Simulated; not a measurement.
input.yaml

```yaml
crystal:
  lattice:
    - [2.7154165203, 0.0, 0.0]
    - [0.0, 2.7154165203, 0.0]
    - [0.0, 0.0, 2.7154165203]
  atoms:
    - { symbol: Ge, position: [0.0, 0.0, 0.0] }
hamiltonian:
  xc: lda
  pseudopotentials:
    kind: paw
    paw:
      Ge: "pseudopotentials/Ge.paw"
basis:
  ecutwfc: 420
  fft_grid_basis: typed
kpoints:
  mp_grid: { grid: [13, 13, 13], shift: [0, 0, 0] }
magnetization:
  spin_polarized: false
scf:
  occupations: { method: fermi_dirac, width: 0.1 }
  lower_state_search: "off"
output:
  stress: true
  write_density: true
  write_potential: true
  elf: true
  volumetric_format: npy
```

and its output:

```
Warning: the record states the generating functional pbe (its physics header spells it `PBE`), which answers neither for hamiltonian.xc's functional nor for the lda family's — results may be inconsistent (PPs are generated against a specific XC)
Engine: dft, aarch64-unknown-linux-gnu
Pseudopotentials: kind: paw
Pseudopotential: Ge, paw, valence charge 14, recommended cutoff 420 eV (normal) 
Functional definition: SPW92
  exchange = slater_x
  correlation = pw_c
Crystal: 1 atoms, lattice volume = 20.022 Å³
Basis set: ecut = 420 eV, 389 PW (Γ)
Bands: 11, of which v1, the nominal top of the filled ones, is band 7 counted from 1 (6 counted from 0)
Symmetry: 48 space group operations
Space group: Pm-3m (ITA 221), of the structure as read, at distance tolerance 2.7e-5 Å
k-points: 84 of 2197
Non-local potential: Ge, projectors of the file, l = 0: 2, l = 1: 2, l = 2: 3, l = 3: 1
PAW form: soft (Blöchl's): semilocal exchange-correlation on the pseudo side does not see the compensation charge
PAW frozen core: Ge, regenerated for the run's functional, and the local potential with it (the file was generated under x = pbe(κ = 0.804, μ = 0.2195149727645171), c = pbe(β = 0.06672455060314922))
PAW one-centre angular grid: Ge, 590 points (default); XC on 64 Gauss nodes
Initial density: superposition of atomic densities (neutral atoms: chi_scale 0, normalization atom), corrected by the library's trained network
Initial wavefunctions: pseudopotential atomic-orbital guess
Functional: x = slater, c = lda
SCF iter   1: F=—  HF=-4215.509907 eV  |F-HF|=—  |Δ(HF+E_count)|=         —  Δρ=5.35e-3  dr2=2.54e-3  ethr=1.77e-3  ⟨swp⟩=5.2  Hψ=5414  notcnv=0
SCF iter   2: F=—  HF=-4215.508895 eV  |F-HF|=—  |Δ(HF+E_count)|=   1.01e-3  Δρ=3.05e-3  dr2=1.03e-3  ethr=1.82e-5  ⟨swp⟩=1.0  Hψ=1610  notcnv=0
SCF iter   3: F=—  HF=-4215.508550 eV  |F-HF|=—  |Δ(HF+E_count)|=   3.45e-4  Δρ=3.60e-4  dr2=9.67e-6  ethr=7.37e-6  ⟨swp⟩=2.0  Hψ=1074  notcnv=0
SCF iter   4: F=—  HF=-4215.508535 eV  |F-HF|=—  |Δ(HF+E_count)|=   1.53e-5  Δρ=1.21e-4  dr2=1.38e-6  ethr=6.91e-8  ⟨swp⟩=2.0  Hψ=1502  notcnv=0
iter 5 did not close the SCF: its close was put off for the readings that it lacked (scf_convergence_deferred on its scf_iter line)
SCF iter   5: F=-4215.508533 eV  HF=-4215.508533 eV  |F-HF|=8.04e-8  |Δ(HF+E_count)|=   1.70e-6  Δρ=2.16e-5  dr2=4.34e-8  ethr=9.85e-9  ⟨swp⟩=2.0  Hψ=1502  notcnv=0
SCF iter   6: F=-4215.508533 eV  HF=-4215.508533 eV  |F-HF|=3.95e-8  |Δ(HF+E_count)|=   1.55e-8  Δρ=1.38e-5  dr2=1.78e-8  ethr=3.10e-10  ⟨swp⟩=5.1  Hψ=4191  notcnv=0
SCF 1 converged in 6 iterations: F = -4215.508533 eV  dr2 = 1.78e-8
SCF converged after 6 iterations
Free energy (F): -4215.508533 eV
Harris-Foulkes:  -4215.508533 eV  (|F-HF|=3.95e-8)
Internal energy: -4215.493864 eV  (E = F + TS)
E sigma→0 (E₀):  -4215.501198 eV
Entropy (-TS):   -0.014669 eV (-14.669 meV/atom)
Fermi energy:    9.641856 eV
--- Per-component energies (eV) ---
  E_band       = -132.031832
  E_kinetic    = 110.919655
  E_local      = -2233.353832  (includes V_loc(G=0)·N_el)
  E_nonlocal   = 419.221413
  E_hartree    = 974.411877
  E_xc         = -75.137487
  E_vxc        = -64.974581  (∫ρ·V_xc dr)
  E_paw        = -1938.958974  (= ΣΔE_a)
  E_vpaw       = -312.676635  (= ΣTr[D̂ρ^β])
  E_aug_tail   = 0.000302  (compensation charges beyond the density's cutoff)
  E_ewald      = -1474.505144
  E_core_change = 1.908326  (= ΣΔE_core)
  E_smearing   = -0.014669  (= −TS)
  E_closure    = -0.000000  (closes the sum)
  Σ components = -4215.508533   (vs F -4215.508533, Δ=0.00e0)
--- Stress (GPa, compression-positive) ---
       -5.342348       0.000000       0.000000
        0.000000      -5.342348       0.000000
        0.000000       0.000000      -5.342348
  P = ⅓ Tr σ = -5.3423 GPa (-53.423 kbar)
--- Band table (eV; the first three rows and the last of 84) ---
  k-point 0: bands = ["-15.1277", "-15.1277", "-14.8878", "-14.8878", "-14.8878", "-3.1058", "16.0844", "16.0844", "16.0844", "19.6571", "19.6571"]
  k-point 1: bands = ["-15.1269", "-15.1169", "-14.8914", "-14.8914", "-14.8875", "-2.9911", "14.5307", "16.1936", "16.1936", "19.7590", "20.7211"]
  k-point 2: bands = ["-15.1249", "-15.0869", "-14.9014", "-14.9014", "-14.8867", "-2.6485", "12.0665", "16.5139", "16.5139", "20.0624", "21.4544"]
  k-point 83: bands = ["-15.0246", "-15.0242", "-15.0242", "-14.8155", "-14.8155", "7.8832", "9.9124", "9.9124", "10.5833", "16.4636", "16.7359"]
```

Command:

```sh
dft run input.yaml --threads 2 --pin off --max-ram 5120MiB --backend cpu --events-out ev --progress --plain --runs-dir out
```

On 2 threads of Arm Neoverse V1 (shared host) this took about 1.4 s of wall time and 2.1 s of CPU time.
